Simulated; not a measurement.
The calculation used an electronic-structure code, DFT PBE, scalar-relativistic, plane waves, PAW. Several structures of MoCl were relaxed, and the powder pattern of one of them was computed from 10° to 70° in 2θ (λ = 1.5406 Å; lines under 1 % are left out).

Cu Kα1 powder pattern (kinematic, no thermal factors).
2θ (°) (relative intensity): 32.63 (78), 32.64 (39), 33.81 (24), 33.89 (7), 34.06 (47), 34.16 (1), 37.44 (15), 37.45 (46), 37.60 (92), 37.91 (100), 38.08 (52), 43.01 (45), 43.22 (97), 43.64 (78), 43.85 (43), 47.30 (47), 50.25 (18), 51.00 (8), 57.55 (15), 58.09 (8), 58.23 (27), 58.25 (53), 58.37 (9), 58.93 (16), 58.94 (21), 59.10 (16), 59.22 (4), 59.28 (13), 67.13 (5), 67.44 (2), 68.06 (8), 68.38 (9), 68.39 (4), 69.07 (6), 69.39 (3)

Question: Which structure gives it?
A.

Space group C2/m (No. 12). a = 5.483 Å, b = 3.166 Å, c = 9.602 Å, α = 90.00°, β = 91.06°, γ = 90.00°
| atom | site | symmetry | x | y | z |
| --- | --- | --- | --- | --- | --- |
| Mo | 4i | m | 0.3365 | 0.0000 | 0.5976 |
| Cl | 4i | m | 0.6757 | 0.0000 | 0.7810 |

B.

Space group P4/nmm:1 (No. 129). a = 2.953 Å, b = 2.953 Å, c = 9.129 Å, α = 90.00°, β = 90.00°, γ = 90.00°
```tsv
atom	site	symmetry	x	y	z
Mo	2c	4mm	0.0000	0.5000	0.8967
Cl	2c	4mm	0.5000	0.0000	0.7225
```

C.

Space group R-3m:H (No. 166). a = 2.998 Å, b = 2.998 Å, c = 30.394 Å, α = 90.00°, β = 90.00°, γ = 120.00°
```csv
atom,site,symmetry,x,y,z
Mo,6c,3m,0.0000,0.0000,0.8727
Cl,6c,3m,0.6667,0.3333,0.9304
```

Answer: A. Its strongest line, at 2θ = 37.91°, has d = λ/(2 sin θ) = 2.371 Å and is the (1 1 2) reflection of the conventional C2/m cell with a = 5.483 Å, b = 3.166 Å, c = 9.602 Å, β = 91.1°. The others have their strongest lines at 36.2° (B); 36.5° (C).

The cells needn't be stable.
